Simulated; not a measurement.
**Abstraction of Cl: C4H9Cl + SiH2(CH3)(SiH2) → C4H9 + CH7ClSi2**

Species: C4H9Cl (1-chlorobutane) `CCCCCl`, singlet; SiH2(CH3)(SiH2), doublet; C4H9 (1-butyl radical) `[CH2]CCC`, doublet; CH7ClSi2 `C[SiH2][SiH2]Cl`, singlet. A radical takes Cl: the energy is the difference in strength between the C–Cl bond broken and the Si–Cl bond made.

Shapes, held fixed at every level: PBE0-D4/def2-TZVP. Flexible molecules stand in one conformer, not always the lowest. Programs: an electronic-structure code. Electronic energies: no zero-point or thermal term.

```csv
level,kind,ΔE (kJ/mol),core time (sum over the molecules)
HF/def2-TZVPP,Hartree–Fock,-112.3,–
PBE-D4/def2-TZVPP,GGA,-67.0,50 s
r2SCAN-D4/def2-TZVPP,meta-GGA,-84.9,78 s
PBE0-D4/def2-TZVPP,global hybrid,-74.9,63 s
wB97X-V/def2-TZVPP,range-separated hybrid,-81.9,2.5 min
B2PLYP/def2-TZVPP,double hybrid,-82.7,99 s
MP2/def2-TZVPP,perturbation theory,-73.2,–
```

MP2/def2-TZVPP gives ΔE = -73.2 kJ/mol; the levels span -112.3 to -67.0. The median of the levels is -81.9. No measured value is set beside it here. Open shells run unrestricted unless RO is named. Core time is wall time times threads, on shared x86 and Arm servers, and rough.

Every level makes chlorine transfer from carbon to silicon clearly exothermic, so the direction of the reaction is secure for these structures, though its magnitude is less so. The driving force is the stronger Si–Cl bond. Silicon is more electropositive than carbon, which gives the new bond a larger ionic contribution, and chlorine lone pairs can also delocalise into the low-lying σ* orbitals on silicon. The primary butyl radical released gains only modest hyperconjugative stabilisation, so it contributes little to the driving force.

Hartree–Fock stands apart at -112.3 kJ/mol, probably because the correlation it omits strengthens the more covalent C–Cl bond more than the polar Si–Cl bond. Exact exchange alone does not order the functionals: PBE0 is more exothermic than PBE, but r2SCAN, which has none, lies beyond PBE0. The exothermicity fits the familiar use of silyl radicals as halogen abstractors, but the speed of that step also depends on a barrier, which reaction energies alone do not provide.

Timing: 27 timed runs behind this (inputs of 10 to 14 atoms) took 1.6 s to 2.7 min of wall time each (median 5.5 s), on 4 threads of various AMD EPYC, Arm Neoverse and Intel Xeon processors (where recorded). Of these: PBE-D4/def2-TZVPP single point (4 runs, 10 to 14 atoms), 1.6 to 3.4 s each; r2SCAN-D4/def2-TZVPP single point (4 runs, 10 to 14 atoms), 2.8 to 6.5 s each; MP2/def2-TZVPP single point (13 atoms), 8 s; PBE0-D4/def2-TZVP vibrational analysis (3 runs, 10 to 14 atoms), 84 s to 2.7 min each. The times give a sense of scale, and aren't a controlled comparison. Some hosts were shared with other jobs. The program was a development build.
